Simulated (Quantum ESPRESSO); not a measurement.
A run of Quantum ESPRESSO 7.5:

The input pw.in:

```
&CONTROL
  calculation = 'scf'
  prefix = 'pwscf'
  outdir = './tmp'
  pseudo_dir = './pseudo'
  tprnfor = .true.
  tstress = .true.
  disk_io = 'low'
/
&SYSTEM
  ibrav = 0
  celldm(1) = 8
  nat = 2
  ntyp = 2
  ecutwfc = 45
  ecutrho = 360
  nbnd = 15
  occupations = 'smearing'
  smearing = 'mv'
  degauss = 0.01469973
  vdw_corr = 'grimme-d2'
/
&ELECTRONS
  conv_thr = 4d-10
  electron_maxstep = 120
  mixing_beta = 0.5
/
ATOMIC_SPECIES
Ti    47.8670 ti_pbe_v1.4.uspp.F.UPF
As    74.9216 as_pbe_v1.uspp.F.UPF
CELL_PARAMETERS alat
  0.8471476865661   0.0000000000000   0.0000000000000
  0.0000000000000   0.8471476865661   0.0000000000000
  0.0000000000000   0.0000000000000   0.6636056745542
ATOMIC_POSITIONS crystal
Ti     0.0000000000    0.0000000000    0.0000000000
As     0.5000000000    0.5000000000    0.0000000000
K_POINTS automatic
7 7 8 0 0 0
```

relax.in

```
&CONTROL
  calculation = 'vc-relax'
  prefix = 'pwscf'
  outdir = './tmp'
  pseudo_dir = './pseudo'
  tprnfor = .true.
  tstress = .true.
  disk_io = 'low'
  nstep = 40
  forc_conv_thr = 0.0001
  etot_conv_thr = 1d-06
/
&SYSTEM
  ibrav = 0
  celldm(1) = 8
  nat = 2
  ntyp = 2
  ecutwfc = 45
  ecutrho = 360
  nbnd = 15
  occupations = 'smearing'
  smearing = 'mv'
  degauss = 0.01469973
  vdw_corr = 'grimme-d2'
/
&ELECTRONS
  conv_thr = 4d-10
  electron_maxstep = 120
  mixing_beta = 0.5
/
&IONS
  ion_dynamics = 'bfgs'
/
&CELL
  cell_dynamics = 'bfgs'
  press = 0
  press_conv_thr = 0.2
/
ATOMIC_SPECIES
Ti    47.8670 ti_pbe_v1.4.uspp.F.UPF
As    74.9216 as_pbe_v1.uspp.F.UPF
CELL_PARAMETERS alat
  0.8471476865661   0.0000000000000   0.0000000000000
  0.0000000000000   0.8471476865661   0.0000000000000
  0.0000000000000   0.0000000000000   0.6636056745542
ATOMIC_POSITIONS crystal
Ti     0.0000000000    0.0000000000    0.0000000000
As     0.5000000000    0.5000000000    0.0000000000
K_POINTS automatic
7 7 8 0 0 0
```

Contents of scf2.in:

```
&CONTROL
  calculation = 'scf'
  prefix = 'pwscf'
  outdir = './tmp'
  pseudo_dir = './pseudo'
  tprnfor = .true.
  tstress = .true.
  disk_io = 'low'
/
&SYSTEM
  ibrav = 0
  celldm(1) = 8
  nat = 2
  ntyp = 2
  ecutwfc = 45
  ecutrho = 360
  nbnd = 15
  occupations = 'smearing'
  smearing = 'mv'
  degauss = 0.01469973
  vdw_corr = 'grimme-d2'
/
&ELECTRONS
  conv_thr = 1d-13
  electron_maxstep = 120
  mixing_beta = 0.5
  startingpot = 'file'
  startingwfc = 'file'
/
ATOMIC_SPECIES
Ti    47.8670 ti_pbe_v1.4.uspp.F.UPF
As    74.9216 as_pbe_v1.uspp.F.UPF
CELL_PARAMETERS alat
  0.8501565555087   0.0000000000000   0.0000000000000
  0.0000000000000   0.8501565555087   0.0000000000000
  0.0000000000000   0.0000000000000   0.6598527066749
ATOMIC_POSITIONS crystal
Ti     0.0000000000    0.0000000000    0.0000000000
As     0.5000000000    0.5000000000    0.0000000000
K_POINTS automatic
7 7 8 0 0 0
```

File ph.in:

```
phonons of TiAs
&INPUTPH
  prefix = 'pwscf'
  outdir = './tmp'
  tr2_ph = 1d-18
  fildyn = 'dyn'
  niter_ph = 90
  alpha_mix(1) = 0.4
/
0.0000000000 0.0000000000 0.0000000000
```

dynmat.in

```
&INPUT
  fildyn = 'dyn'
  asr = 'crystal'
  filout = 'dynmat.disp'
  fileig = 'dynmat.eig'
/
```

Potentials or basis: GBRV 1.5 PBE.

Run with:

```bash
$ OMP_NUM_THREADS=1 pw.x -in pw.in > pw.out
$ OMP_NUM_THREADS=1 pw.x -in relax.in > relax.out
$ OMP_NUM_THREADS=1 pw.x -in scf2.in > scf2.out
$ OMP_NUM_THREADS=1 ph.x -in ph.in > ph.out
$ OMP_NUM_THREADS=1 dynmat.x -in dynmat.in > dynmat.out
```

Hardware: 1 thread of Intel(R) Xeon(R) Processor @ 2.50GHz (Skylake/Cascade Lake), with other jobs on the host.

Question: Estimate the wall time of this run.

Answer: Run time: 12 min on 1 thread of Intel(R) Xeon(R) Processor @ 2.50GHz (Skylake/Cascade Lake), with other jobs on the host, peak memory 0.15 GiB. Counts: scf iterations 63, k pools 1, bands 15, ion steps 6, k points 50, g dense 28057.
